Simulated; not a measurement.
**ThAs (zincblende structure)**

Method: r²SCAN, scalar-relativistic; no spin polarisation; PAW, 500 eV, Γ-centred 10×10×10 mesh, 0.05 eV Gaussian smearing. The datasets are the program's generated set soft_2.

```
Th As
1.0
     0.00000    3.31176    3.31176
     3.31176    0.00000    3.31176
     3.31176    3.31176    0.00000
Th As
1 1
Direct
  0.00000 0.00000 0.00000
  0.25000 0.25000 0.25000
```

This is a trial structure; measured cells of the compound in the Crystallography Open Database are in space group Fm-3m (rock salt).

The cell is relaxed to zero pressure at this level.

The cell has space group F-43m (read at 0.01 Å). In it the stress is -0.07, -0.07, -0.07, 0.00, 0.00, 0.00 GPa and the largest force component 0.000 eV/Å. Each change below starts from this cell, without further relaxation. Stress is in GPa, positive in compression, in the order xx, yy, zz, yz, xz, xy; energies are counted from the cell above and are free energies with the smearing's entropy, which match forces and stress in a metal.

Task: What happens when atom 2 (As) is moved by 0.02 Å along x?

Result: The energy changes by 1.5 meV per cell, and the force on it along the shift is -0.146 eV/Å (−F/u = 7.29 eV/Å²). Stress: -0.07, -0.06, -0.06, -0.50, 0.00, 0.00.
```tsv
atom	Fx (eV/Å)	Fy	Fz
Th1	0.146	0.000	0.000
As2	-0.146	0.000	0.000
```
In a harmonic crystal the energy would rise by −½F·u = ½ × 7.29 × 0.02² eV = 1.5 meV, which matches.

Task: A single strain component, atoms carried along, gave the stress -0.06, -0.06, -0.06, 0.00, 0.00, -0.47. Which component, and about how large?

Result: An engineering strain of 1 % in xy; the energy changes by 1.1 meV per cell.

Task: All atoms and the cell are disturbed at random:
```xyz
2
Lattice="0.0629 3.3556 3.2494 3.2656 0.0117 3.3006 3.2637 3.4048 0.0137" Properties=species:S:1:pos:R:3 pbc="T T T"
Th    0.0223    0.0512   -0.0049
As    1.6258    1.6418    1.6458
```
Give the energy change, the stress and the forces.

Result: 45.1 meV per cell; stress 1.56, 0.87, 1.53, 1.66, 1.64, -1.00 GPa.
```
atom  Fx (eV/Å)      Fy      Fz
 Th1     -0.418  -0.487   0.224
 As2      0.418   0.487  -0.224
```

Scalar-relativistic only: spin–orbit splittings of the heavy atoms' levels are missing. The cell is a metal with an odd number of electrons, and spin polarisation wasn't tried.

Cost: 4 timed runs behind this (r2SCAN single point; inputs of 2 atoms) needed 59 s to 2.7 min of wall time each, on 2 threads (processor not recorded). The program was a development build.
